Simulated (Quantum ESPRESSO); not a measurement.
# GaF (P4/mmm) in Quantum ESPRESSO: band structure with WC

Aim: the band structure of GaF with WC.

All numbers are computed with Quantum ESPRESSO 7.5; they aren't measurements. Logs are shortened: lines on timing, memory, paths and dates and some standing lists are left out, and cuts for length are marked.

### 1 The crystal as given

It takes space group P4/mmm (No. 123, tetragonal). Conventional cell: a = 2.888 Å, b = 2.888 Å, c = 3.916 Å, α = 90.00°, β = 90.00°, γ = 90.00°. Ga (site symmetry 4/mmm) has 8 F at 2.83 Å and 4 Ga at 2.89 Å as nearest neighbours. F (site symmetry 4/mmm) has 8 Ga at 2.83 Å and 4 F at 2.89 Å as nearest neighbours.

The cell was built by a generator and needn't be a form met in nature.

### 2 Band structure, WC

Contents of pw.in:

```
&CONTROL
  calculation = 'scf'
  prefix = 'pwscf'
  outdir = './tmp'
  pseudo_dir = './pseudo'
  tprnfor = .true.
  tstress = .true.
  disk_io = 'low'
/
&SYSTEM
  ibrav = 0
  nat = 2
  ntyp = 2
  ecutwfc = 114
  nbnd = 21
  input_dft = 'wc'
  occupations = 'smearing'
  smearing = 'mv'
  degauss = 0.00367493
/
&ELECTRONS
  conv_thr = 4d-10
  electron_maxstep = 120
  mixing_beta = 0.5
/
ATOMIC_SPECIES
Ga    69.7230 Ga.upf
F     18.9984 F.upf
CELL_PARAMETERS angstrom
   2.8876551000    0.0000000000    0.0000000000
   0.0000000000    2.8876551000    0.0000000000
   0.0000000000    0.0000000000    3.9161309000
ATOMIC_POSITIONS crystal
Ga     0.0000000000    0.0000000000    0.0000000000
F      0.5000000000    0.5000000000    0.5000000000
K_POINTS automatic
9 9 7 0 0 0
```

Contents of pp_density.in:

```
&INPUTPP
  prefix = 'pwscf'
  outdir = './tmp'
  filplot = 'density.dat'
  plot_num = 0
/
&PLOT
  nfile = 1
  filepp(1) = 'density.dat'
  iflag = 3
  output_format = 6
  fileout = 'density.cube'
/
```

Contents of pp_potential.in:

```
&INPUTPP
  prefix = 'pwscf'
  outdir = './tmp'
  filplot = 'potential.dat'
  plot_num = 11
/
&PLOT
  nfile = 1
  filepp(1) = 'potential.dat'
  iflag = 3
  output_format = 6
  fileout = 'potential.cube'
/
```

Contents of pp_elf.in:

```
&INPUTPP
  prefix = 'pwscf'
  outdir = './tmp'
  filplot = 'elf.dat'
  plot_num = 8
/
&PLOT
  nfile = 1
  filepp(1) = 'elf.dat'
  iflag = 3
  output_format = 6
  fileout = 'elf.cube'
/
```

Contents of bands.in:

```
&CONTROL
  calculation = 'bands'
  prefix = 'pwscf'
  outdir = './tmp'
  pseudo_dir = './pseudo'
  disk_io = 'low'
  verbosity = 'high'
/
&SYSTEM
  ibrav = 0
  nat = 2
  ntyp = 2
  ecutwfc = 114
  nbnd = 21
  input_dft = 'wc'
  occupations = 'smearing'
  smearing = 'mv'
  degauss = 0.00367493
/
&ELECTRONS
  conv_thr = 1d-08
  electron_maxstep = 120
  mixing_beta = 0.5
  diago_full_acc = .true.
/
ATOMIC_SPECIES
Ga    69.7230 Ga.upf
F     18.9984 F.upf
CELL_PARAMETERS angstrom
   2.8876551000    0.0000000000    0.0000000000
   0.0000000000    2.8876551000    0.0000000000
   0.0000000000    0.0000000000    3.9161309000
ATOMIC_POSITIONS crystal
Ga     0.0000000000    0.0000000000    0.0000000000
F      0.5000000000    0.5000000000    0.5000000000
K_POINTS crystal
60
 0.0000000000  0.0000000000  0.0000000000 1
 0.0000000000  0.0833333333  0.0000000000 1
 0.0000000000  0.1666666667  0.0000000000 1
 0.0000000000  0.2500000000  0.0000000000 1
 0.0000000000  0.3333333333  0.0000000000 1
 0.0000000000  0.4166666667  0.0000000000 1
 0.0000000000  0.5000000000  0.0000000000 1
 0.0833333333  0.5000000000  0.0000000000 1
 0.1666666667  0.5000000000  0.0000000000 1
 0.2500000000  0.5000000000  0.0000000000 1
 0.3333333333  0.5000000000  0.0000000000 1
 0.4166666667  0.5000000000  0.0000000000 1
 0.5000000000  0.5000000000  0.0000000000 1
 0.4444444444  0.4444444444  0.0000000000 1
 0.3888888889  0.3888888889  0.0000000000 1
 0.3333333333  0.3333333333  0.0000000000 1
 0.2777777778  0.2777777778  0.0000000000 1
 0.2222222222  0.2222222222  0.0000000000 1
 0.1666666667  0.1666666667  0.0000000000 1
 0.1111111111  0.1111111111  0.0000000000 1
 0.0555555556  0.0555555556  0.0000000000 1
 0.0000000000  0.0000000000  0.0000000000 1
 0.0000000000  0.0000000000  0.1250000000 1
 0.0000000000  0.0000000000  0.2500000000 1
 0.0000000000  0.0000000000  0.3750000000 1
 0.0000000000  0.0000000000  0.5000000000 1
 0.0000000000  0.0833333333  0.5000000000 1
 0.0000000000  0.1666666667  0.5000000000 1
 0.0000000000  0.2500000000  0.5000000000 1
 0.0000000000  0.3333333333  0.5000000000 1
 0.0000000000  0.4166666667  0.5000000000 1
 0.0000000000  0.5000000000  0.5000000000 1
 0.0833333333  0.5000000000  0.5000000000 1
 0.1666666667  0.5000000000  0.5000000000 1
 0.2500000000  0.5000000000  0.5000000000 1
 0.3333333333  0.5000000000  0.5000000000 1
 0.4166666667  0.5000000000  0.5000000000 1
 0.5000000000  0.5000000000  0.5000000000 1
 0.4500000000  0.4500000000  0.5000000000 1
 0.4000000000  0.4000000000  0.5000000000 1
 0.3500000000  0.3500000000  0.5000000000 1
 0.3000000000  0.3000000000  0.5000000000 1
 0.2500000000  0.2500000000  0.5000000000 1
 0.2000000000  0.2000000000  0.5000000000 1
 0.1500000000  0.1500000000  0.5000000000 1
 0.1000000000  0.1000000000  0.5000000000 1
 0.0500000000  0.0500000000  0.5000000000 1
 0.0000000000  0.0000000000  0.5000000000 1
 0.0000000000  0.5000000000  0.0000000000 1
 0.0000000000  0.5000000000  0.1000000000 1
 0.0000000000  0.5000000000  0.2000000000 1
 0.0000000000  0.5000000000  0.3000000000 1
 0.0000000000  0.5000000000  0.4000000000 1
 0.0000000000  0.5000000000  0.5000000000 1
 0.5000000000  0.5000000000  0.0000000000 1
 0.5000000000  0.5000000000  0.1000000000 1
 0.5000000000  0.5000000000  0.2000000000 1
 0.5000000000  0.5000000000  0.3000000000 1
 0.5000000000  0.5000000000  0.4000000000 1
 0.5000000000  0.5000000000  0.5000000000 1
```

Potentials or basis: PseudoDojo 0.4 SR PBE stringent.

Run with:

```console
$ OMP_NUM_THREADS=1 pw.x -in pw.in > pw.out
$ OMP_NUM_THREADS=1 pp.x -in pp_density.in > pp_density.out
$ OMP_NUM_THREADS=1 pp.x -in pp_potential.in > pp_potential.out
$ OMP_NUM_THREADS=1 pp.x -in pp_elf.in > pp_elf.out
$ OMP_NUM_THREADS=1 pw.x -in bands.in > bands.out
```

pw.out:

```text
This program is part of the open-source Quantum ESPRESSO suite
     for quantum simulation of materials; please cite
         "P. Giannozzi et al., J. Phys.:Condens. Matter 21 395502 (2009);
         "P. Giannozzi et al., J. Phys.:Condens. Matter 29 465901 (2017);
         "P. Giannozzi et al., J. Chem. Phys. 152 154105 (2020);
     in publications or presentations arising from this work. More details at

     IMPORTANT: XC functional enforced from input :
     Exchange-correlation= WC
                           (   1   4  11   4   0   0   0)
     Any further DFT definition will be discarded
     Please, verify this is what you really want

     Message from routine setup:
     using ibrav=0 with symmetry is DISCOURAGED, use correct ibrav instead

     G-vector sticks info
     --------------------
     sticks:   dense  smooth     PW     G-vecs:    dense   smooth      PW
     Sum        1085    1085    305                36295    36295    5595

     Using Slab Decomposition

     bravais-lattice index     =            0
     lattice parameter (alat)  =       5.4569  a.u.
     unit-cell volume          =     220.3659 (a.u.)^3
     number of atoms/cell      =            2
     number of atomic types    =            2
     number of electrons       =        28.00
     number of Kohn-Sham states=           21
     kinetic-energy cutoff     =     114.0000  Ry
     charge density cutoff     =     456.0000  Ry
     scf convergence threshold =      4.0E-10
     mixing beta               =       0.5000
     number of iterations used =            8  plain     mixing
     Exchange-correlation= WC
                           (   1   4  11   4   0   0   0)

     celldm(1)=   5.456877  celldm(2)=   0.000000  celldm(3)=   0.000000
     celldm(4)=   0.000000  celldm(5)=   0.000000  celldm(6)=   0.000000

     crystal axes: (cart. coord. in units of alat)
               a(1) = (   1.000000   0.000000   0.000000 )
               a(2) = (   0.000000   1.000000   0.000000 )
               a(3) = (   0.000000   0.000000   1.356163 )

     reciprocal axes: (cart. coord. in units 2 pi/alat)
               b(1) = (  1.000000  0.000000  0.000000 )
               b(2) = (  0.000000  1.000000  0.000000 )
               b(3) = (  0.000000  0.000000  0.737375 )

     PseudoPot. # 1 for Ga read from file:
     Ga.upf
     Pseudo is Norm-conserving + core correction, Zval = 21.0
     Generated using ONCVPSP code by D. R. Hamann
     Using radial grid of 1902 points,  6 beta functions with:
                l(1) =   0
                l(2) =   0
                l(3) =   1
                l(4) =   1
                l(5) =   2
                l(6) =   2

     PseudoPot. # 2 for F  read from file:
     F.upf
     Pseudo is Norm-conserving + core correction, Zval =  7.0
     Generated using ONCVPSP code by D. R. Hamann
     Using radial grid of  832 points,  5 beta functions with:
                l(1) =   0
                l(2) =   0
                l(3) =   1
                l(4) =   1
                l(5) =   2

     atomic species   valence    mass     pseudopotential
     Ga               21.00    69.72300     Ga( 1.00)
     F                 7.00    18.99840     F ( 1.00)

     16 Sym. Ops., with inversion, found

   Cartesian axes

     site n.     atom                  positions (alat units)
         1        Ga     tau(   1) = (   0.0000000   0.0000000   0.0000000  )
         2        F      tau(   2) = (   0.5000000   0.5000000   0.6780815  )

     number of k points=    60  Marzari-Vanderbilt smearing, width (Ry)=  0.0037
                       cart. coord. in units 2pi/alat
        k(    1) = (   0.0000000   0.0000000   0.0000000), wk =   0.0035273
        k(    2) = (   0.0000000   0.0000000   0.1053392), wk =   0.0070547
        k(    3) = (   0.0000000   0.0000000   0.2106784), wk =   0.0070547
        k(    4) = (   0.0000000   0.0000000   0.3160176), wk =   0.0070547
        k(    5) = (   0.0000000   0.1111111   0.0000000), wk =   0.0141093
        k(    6) = (   0.0000000   0.1111111   0.1053392), wk =   0.0282187
[... 52 lines left out ...]
        k(   59) = (   0.4444444   0.4444444   0.2106784), wk =   0.0282187
        k(   60) = (   0.4444444   0.4444444   0.3160176), wk =   0.0282187

     Dense  grid:    36295 G-vectors     FFT dimensions: (  40,  40,  54)

     Initial potential from superposition of free atoms

     starting charge      27.9973, renormalised to      28.0000
     Starting wfcs are   17 randomized atomic wfcs +    4 random wfcs

     Self-consistent Calculation

     iteration #  1     ecut=   114.00 Ry     beta= 0.50
     Davidson diagonalization with overlap
     ethr =  1.00E-02,  avg # of iterations =  4.9

     Threshold (ethr) on eigenvalues was too large:
     Diagonalizing with lowered threshold

     Davidson diagonalization with overlap
     ethr =  9.45E-04,  avg # of iterations =  1.1

     total energy              =    -545.53458991 Ry
     estimated scf accuracy    <       0.26212297 Ry

     iteration #  2     ecut=   114.00 Ry     beta= 0.50
     Davidson diagonalization with overlap
     ethr =  9.36E-04,  avg # of iterations =  2.1

     total energy              =    -545.59245995 Ry
     estimated scf accuracy    <       0.17060923 Ry

     iteration #  3     ecut=   114.00 Ry     beta= 0.50
     Davidson diagonalization with overlap
     ethr =  6.09E-04,  avg # of iterations =  2.0

     WARNING: integrated charge=    28.00001786, expected=    28.00000000

     total energy              =    -545.62609597 Ry
     estimated scf accuracy    <       0.00689223 Ry

     iteration #  4     ecut=   114.00 Ry     beta= 0.50
     Davidson diagonalization with overlap
     ethr =  2.46E-05,  avg # of iterations =  2.9

     WARNING: integrated charge=    28.00001080, expected=    28.00000000

     total energy              =    -545.62778683 Ry
     estimated scf accuracy    <       0.00222226 Ry

     iteration #  5     ecut=   114.00 Ry     beta= 0.50
     Davidson diagonalization with overlap
     ethr =  7.94E-06,  avg # of iterations =  1.4

     total energy              =    -545.62804387 Ry
     estimated scf accuracy    <       0.00005232 Ry

     iteration #  6     ecut=   114.00 Ry     beta= 0.50
     Davidson diagonalization with overlap
     ethr =  1.87E-07,  avg # of iterations =  2.2

     total energy              =    -545.62806028 Ry
     estimated scf accuracy    <       0.00001615 Ry

     iteration #  7     ecut=   114.00 Ry     beta= 0.50
     Davidson diagonalization with overlap
     ethr =  5.77E-08,  avg # of iterations =  1.0

     total energy              =    -545.62805992 Ry
     estimated scf accuracy    <       0.00000273 Ry

     iteration #  8     ecut=   114.00 Ry     beta= 0.50
     Davidson diagonalization with overlap
     ethr =  9.73E-09,  avg # of iterations =  2.0

     total energy              =    -545.62806062 Ry
     estimated scf accuracy    <       0.00000025 Ry

     iteration #  9     ecut=   114.00 Ry     beta= 0.50
     Davidson diagonalization with overlap
     ethr =  8.85E-10,  avg # of iterations =  1.1

     total energy              =    -545.62806065 Ry
     estimated scf accuracy    <          9.3E-09 Ry

     iteration # 10     ecut=   114.00 Ry     beta= 0.50
     Davidson diagonalization with overlap
     ethr =  3.32E-11,  avg # of iterations =  1.8

     End of self-consistent calculation

          k = 0.0000 0.0000 0.0000 (  4557 PWs)   bands (ev):

  -136.8890 -87.6009 -87.6009 -87.5872 -15.0442  -8.1274  -7.9694  -7.8047
    -7.8047  -7.7975  -0.3422   2.6249   4.2907   4.2907  11.7863  15.2604
    16.3919  16.3919  18.4706  23.2097  27.6673

          k = 0.0000 0.0000 0.1053 (  4549 PWs)   bands (ev):

  -136.8890 -87.6009 -87.6009 -87.5872 -15.0356  -8.1272  -7.9670  -7.8058
    -7.8058  -7.7975  -0.6034   3.0633   4.3044   4.3044  10.8428  16.3344
    16.3344  16.3967  18.6112  23.4924  26.1017

          k = 0.0000 0.0000 0.2107 (  4521 PWs)   bands (ev):

  -136.8890 -87.6009 -87.6009 -87.5872 -15.0160  -8.1267  -7.9615  -7.8082
    -7.8082  -7.7974  -1.0541   4.0293   4.3353   4.3353   9.2902  16.2061
    16.2061  18.5431  18.9936  24.0506  24.2229

          k = 0.0000 0.0000 0.3160 (  4534 PWs)   bands (ev):

  -136.8890 -87.6009 -87.6009 -87.5872 -15.0002  -8.1264  -7.9571  -7.8101
    -7.8101  -7.7973  -1.3423   4.3603   4.3603   5.0003   8.0213  16.1042
    16.1042  19.4217  20.8709  23.0441  23.4613

          k = 0.0000 0.1111 0.0000 (  4537 PWs)   bands (ev):

  -136.8890 -87.6012 -87.6009 -87.5872 -15.0167  -8.1074  -7.9557  -7.8186
    -7.8079  -7.8036  -0.2186   2.7084   4.1716   4.3158  11.8037  13.9622
    15.8015  16.5604  20.0058  24.3733  25.1492
[... 309 lines left out ...]
  -136.8888 -87.6036 -87.6036 -87.5868 -14.6241  -7.9993  -7.8946  -7.8936
    -7.8002  -7.7271   2.5290   2.7228   3.6518   5.9454   9.0775   9.0837
    14.4044  14.4731  19.7322  20.0922  20.5735

          k = 0.4444 0.4444 0.1053 (  4526 PWs)   bands (ev):

  -136.8888 -87.6036 -87.6036 -87.5868 -14.6204  -8.0036  -7.8968  -7.8963
    -7.7965  -7.7270   2.6143   2.7956   3.5807   5.9834   8.8991   9.0097
    13.7427  14.6282  19.7083  19.8512  21.8504

          k = 0.4444 0.4444 0.2107 (  4524 PWs)   bands (ev):

  -136.8888 -87.6036 -87.6036 -87.5868 -14.6120  -8.0131  -7.9025  -7.9019
    -7.7883  -7.7270   2.8293   2.9716   3.4230   6.0387   8.4850   8.9089
    12.4779  15.1487  19.6288  19.6676  24.4391

          k = 0.4444 0.4444 0.3160 (  4529 PWs)   bands (ev):

  -136.8888 -87.6036 -87.6036 -87.5868 -14.6053  -8.0206  -7.9074  -7.9061
    -7.7817  -7.7269   3.0510   3.1277   3.2776   6.0327   8.1493   8.9396
    11.5542  15.6616  19.4683  19.6438  24.7451

     the Fermi energy is     6.2456 ev

!    total energy              =    -545.62806065 Ry
     estimated scf accuracy    <          3.7E-11 Ry
     smearing contrib. (-TS)   =       0.00000000 Ry
     internal energy E=F+TS    =    -545.62806065 Ry

     The total energy is F=E-TS. E is the sum of the following terms:
     one-electron contribution =    -439.50387711 Ry
     hartree contribution      =     222.17749301 Ry
     xc contribution           =     -62.15787154 Ry
     ewald contribution        =    -266.14380500 Ry

     convergence has been achieved in  10 iterations

     Forces acting on atoms (cartesian axes, Ry/au):

     atom    1 type  1   force =     0.00000000    0.00000000    0.00000000
     atom    2 type  2   force =     0.00000000    0.00000000    0.00000000

     Total force =     0.000000     Total SCF correction =     0.000000

     Computing stress (Cartesian axis) and pressure

          total   stress  (Ry/bohr**3)                   (kbar)     P=      -72.85
  -0.00014356   0.00000000   0.00000000          -21.12        0.00        0.00
   0.00000000  -0.00014356   0.00000000            0.00      -21.12        0.00
   0.00000000   0.00000000  -0.00119860            0.00        0.00     -176.32

=------------------------------------------------------------------------------=
   JOB DONE.
=------------------------------------------------------------------------------=
```

Run time: 75 s. Hardware: 1 thread of Intel Xeon Platinum 8488C (Sapphire Rapids), shared host; peak memory 0.14 GiB.

What came out:

```yaml
Free_energy: -7423.6480 eV
Pressure: -7.3 GPa
Band_gap_along_the_path: none (metal or under the smearing width)
```

Levels at the corners of the path, in eV from the Fermi level:
```tsv
point	band 10	band 11	band 12	band 13	band 14	band 15	band 16	band 17	band 18	band 19
Γ	-14.04	-6.59	-3.62	-1.95	-1.95	5.54	9.01	10.15	10.15	12.23
X	-14.03	-5.49	-2.85	-1.74	-0.84	-0.63	5.63	12.06	12.95	13.87
M	-13.96	-3.57	-3.57	-2.58	-0.17	2.74	2.74	7.67	8.55	13.39
Γ	-14.04	-6.59	-3.62	-1.95	-1.95	5.54	9.01	10.15	10.15	12.23
Z	-14.04	-7.63	-1.88	-1.88	-1.05	1.55	9.84	9.84	13.26	15.34
R	-14.01	-4.21	-4.02	-3.25	-1.73	1.69	5.46	9.95	12.60	17.98
A	-13.96	-3.13	-3.13	-2.89	0.65	1.73	1.73	5.14	9.22	13.35
Z	-14.04	-7.63	-1.88	-1.88	-1.05	1.55	9.84	9.84	13.26	15.34
X	-14.03	-5.49	-2.85	-1.74	-0.84	-0.63	5.63	12.06	12.95	13.87
R	-14.01	-4.21	-4.02	-3.25	-1.73	1.69	5.46	9.95	12.60	17.98
M	-13.96	-3.57	-3.57	-2.58	-0.17	2.74	2.74	7.67	8.55	13.39
A	-13.96	-3.13	-3.13	-2.89	0.65	1.73	1.73	5.14	9.22	13.35
```

Caveat: the potentials were made for another functional, which shifts forces and pressure.
